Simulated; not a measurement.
## SiW₂: a bulk modulus from differences

The structure comes from a proposed guess, relaxed at this level; another structure or a mixture of phases may lie lower.

Method: DFT PBE, scalar-relativistic, plane waves, PAW. The final run on the 6-atom cell used 420 eV, a Γ-centred 10×10×4 mesh, 0.10 eV smearing and no spin polarisation.

```
Si W
1.0
     3.20091    0.00000    0.00000
     0.00000    3.20091    0.00000
     0.00000    0.00000    8.73367
Si W
2 4
Direct
  0.00000 0.50000 0.91946
  0.50000 0.00000 0.08054
  0.00000 0.50000 0.58846
  0.50000 0.00000 0.41154
  0.50000 0.00000 0.77399
  0.00000 0.50000 0.22601
```

The cell was set to several volumes, with shape and atoms relaxed at each where symmetry leaves them free. Pressure is positive in compression, and energies count from the lowest row. No row has a gap on its mesh.

```tsv
row	V (Å³/atom)	P (GPa)	ΔE (meV/atom)
1	13.124	44.12	220.1
2	13.572	30.30	116.8
3	14.019	?	?
4	14.466	8.54	11.6
5	14.914	0.02	0.0
6	15.361	-7.20	10.3
7	15.809	-13.29	39.2
8	16.405	-19.90	101.4
```

Task: Find B = −V·ΔP/ΔV from rows 4 and 6 and from rows 1 and 2, and from the two its slope B′ and its value B0 at zero pressure.

Result: Rows 4 and 6 give −(14.466 + 15.361)/2 × (-7.20 − (8.54))/(15.361 − 14.466) = 262.3 GPa at a mean pressure of 0.67 GPa. Rows 1 and 2 give −(13.124 + 13.572)/2 × (30.30 − (44.12))/(13.572 − 13.124) = 411.8 GPa at a mean pressure of 37.21 GPa. So B′ = (411.8 − 262.3)/(37.21 − (0.67)) = 4.09 and B0 = 262.3 − 4.09 × (0.67) = 259.6 GPa. A third-order Birch–Murnaghan fit to all the energies gives B0 = 259.8 GPa and B′ = 4.4.

Task: Estimate the pressure and energy of row 3.

Result: From row 5, V0 = 14.914 × (1 + (0.02)/259.6) = 14.915 Å³/atom. Murnaghan's form P = (B0/B′)·[(V0/V)^B′ − 1] gives (259.6/4.09) × [(14.915/14.019)^4.09 − 1] = 18.30 GPa; the computed pressure is 18.55 GPa, so the estimate is off by -0.25 GPa. The work of compression from row 4, with the mean of the two pressures, gives ΔE = 11.6 + (18.30 + 8.54)/2 × (14.466 − 14.019)/160.2 × 1000 = 49.0 meV/atom (1 eV/Å³ = 160.2 GPa); the computed value is 49.0 meV/atom.

Spin–orbit coupling, which can matter for W, is left out. All volumes keep the k mesh of the relaxed cell. A later test with randomly moved atoms came back to the same energy, though modes that don't fit the test's cell weren't probed.

SiW₂ resists compression strongly, with a zero-pressure bulk modulus near 260 GPa, and it stiffens steadily as the volume falls. The stiffness probably comes mainly from the tungsten sublattice, whose roughly half-filled 5d band occupies mostly bonding states, with W d–Si p hybridisation contributing. Under compression, the short-range repulsion and the kinetic energy of the electrons rise faster than the bonding gain, hence the positive B′.

The finite-difference B′ of 4.09 is an average over a wide pressure range, whereas the fitted 4.4 applies at zero pressure. Since B′ normally falls under compression, the two are compatible, and the low average helps explain why the pressure of row 3 is slightly underestimated. The matching energy of 49.0 meV/atom owes something to cancellation: averaging the end pressures overestimates the work along a convex curve, which offsets the low pressure.

Nothing here shows that the compound would resist decomposition into tungsten and a silicon-richer silicide.

Wall time of the runs with 6 atoms in the input, where recorded: PBE cell relaxation (2 runs), 18 to 53 s each; PBE fixed-volume relaxation (7 runs), 57 to 73 s each. They ran on one thread of Arm Neoverse V1. Launch command: `dft run input.yaml --threads 1 --pin off --max-ram 2560MiB --backend cpu --events-out ev --progress --plain --runs-dir out`. Each time covers all that its run computed. The hosts were shared, so the times are rough. The program was a development build.
